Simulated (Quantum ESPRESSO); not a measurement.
The system is Ta3H.

```
Ta H
1.0
    -2.57402    2.57402    2.57402
     2.57402   -2.57402    2.57402
     2.57402    2.57402   -2.57402
Ta H
3 1
Direct
  0.50000 0.50000 0.00000
  0.50000 0.00000 0.50000
  0.00000 0.50000 0.50000
  0.00000 0.00000 0.00000
```

The cell was built by a generator and needn't be a form met in nature.

Base run:

```yaml
Program: Quantum ESPRESSO 7.5
Functional: PBEsol
Potentials_or_basis: SSSP 1.3 efficiency PBE
Cutoff: 816 eV
Density_cutoff: 6531 eV
k_mesh: 7 × 7 × 7
Occupations: fermi-dirac, width 0.05 eV
Spin: no spin polarisation
Hubbard_terms: Ta d U = 4 eV
```

Its results: band gap on the k mesh none (metal or under the smearing width); pressure 1.0 GPa.

Q: The run is repeated on the same cell with these changes: hubbard terms from Ta d U = 4 eV to Ta d U = 2 eV. What comes out?

A: Band gap on the k mesh none (metal or under the smearing width); pressure -2.4 GPa.

Caveats: the potentials were made for another functional, which shifts forces and pressure; U without spin polarisation on a metal has little footing; the U is typed as a test and isn't derived for this compound.

Cost: two timed runs behind this (PBEsol+U single point; inputs of 4 atoms) needed 67 s of wall time each, on one thread of Intel Xeon 6975P-C (Granite Rapids). Launch command: `OMP_NUM_THREADS=1 pw.x -in pw.in > pw.out`. The hosts were shared with other jobs, which can slow a run.
